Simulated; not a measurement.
SnS built on the zincblende prototype, relaxed with r2SCAN, was run in a plane-wave code under altered settings. All numbers are computed, without spin polarisation but where a row says otherwise.

```
Sn S
1.0
     0.00000    3.24013    3.24013
     3.24013    0.00000    3.24013
     3.24013    3.24013    0.00000
Sn S
1 1
Direct
  0.00000 0.00000 0.00000
  0.25000 0.25000 0.25000
```

The base run's other keys:
```yaml
kpoints:
  mp_grid: { grid: [6, 6, 6] }
hamiltonian:
  xc: r2scan
scf:
  occupations: { method: fixed }
  n_extra_bands: 4
```

It takes 7 iterations with 1759 plane waves at 500 eV and 16 k points, and leaves a mean stress of -0.01 GPa. The gap over this mesh is 0.300 eV. It ran on 4 threads of Arm Neoverse N1, with other jobs on the host.

Outcomes, with energy and stress as changes against the base:
```csv
setting,outcome,ΔF (meV/atom),Δ mean stress (GPa),gap on the mesh (eV),iterations,wall time
scf.occupations: gaussian 0.5,converged,-7.8,-0.26,–,7,2.9 s
basis.xc_grid: 3,converged,+0.1,0.00,0.300,7,2.9 s
scf.occupations: cold 0.2,converged,+1.3,-0.02,0.301,7,3 s
basis.ecutwfc: 300,"converged, warned",+25,+0.04,0.303,7,1.7 s
"kpoints.mp_grid.grid: [3, 3, 3]",converged,-43,-0.81,0.977,7,1.7 s
scf.occupations: gaussian 1.5,converged,-170,-1.03,–,7,2.9 s
hamiltonian.dispersion: d2,refused,–,–,–,–,0.01 s
basis.xc_grid: 1,converged,-0.7,+0.01,0.300,7,2.7 s
scf.convergence.dr2_threshold: 0.0001,"converged, warned",0.0,0.0,0.301,6,2.9 s
scf.mixing.ndim: 30,converged,0.0,0.00,0.300,7,3.2 s
hamiltonian.xc: pbesol (cutoff then 420 eV),converged,–,-0.99,0.163,7,1.3 s
hamiltonian.xc: hse6,refused,–,–,–,–,0.01 s
```
A dash marks a value that wasn't obtained or can't be compared. Stress is positive in compression. The base took 3.2 s.

- basis.ecutwfc: 300. 821 plane waves in place of 1759. The free energy moves by +25 meV an atom, the mean stress by +0.04 GPa and the gap on the mesh by +0.003 eV (to 0.303). The basis is too small: these are errors of the cutoff. Warned: cutoff below recommended.
- kpoints.mp_grid.grid: [3, 3, 3]. The free energy moves by -43 meV an atom, the mean stress by -0.81 GPa and the gap on the mesh by +0.677 eV (to 0.977). The gap changes mostly because other points are sampled; a mesh that misses a band edge overestimates it. The mesh is too coarse.
- scf.occupations: gaussian 1.5. The term −TS is -441 meV an atom. A width of 1.5 eV moves electrons across a gap of 0.30 eV: this is no longer the ground state.
- hamiltonian.dispersion: d2. The input is refused before any iteration. Error: YAML parse error: line 13 column 15: hamiltonian.dispersion: `d2` is not `none`, `rvv10`, `d3bj`, `d3bjatm`, `d4` or a map `{method: …, s8: …, a1: …, a2_bohr: …}` (numbers without units, a2 in bohr) or `{method: …, functional: …}`
- scf.convergence.dr2_threshold: 0.0001. It converges in 6 iterations against the base's 7. Even so loose a threshold leaves the results unchanged here, which can't be counted on. Warned: force scf threshold loose, stress scf threshold loose.
- hamiltonian.xc: pbesol. The cutoff follows the functional, from 500 to 420 eV. The mean stress moves by -0.99 GPa and the gap on the mesh by -0.137 eV (to 0.163). It's another functional on the same cell, so totals aren't comparable.
- hamiltonian.xc: hse6. It is rejected at once. Error: YAML parse error: line 12 column 7: hamiltonian.xc: unknown variant `hse6`, expected one of […]

Within 1 meV an atom, 0.1 GPa and 0.005 eV of the base stay: basis.xc_grid: 3; basis.xc_grid: 1; scf.convergence.dr2_threshold: 0.0001; scf.mixing.ndim: 30.

No spin-orbit coupling is included; it can move band edges with weight on the heavy atoms by tenths of an eV.
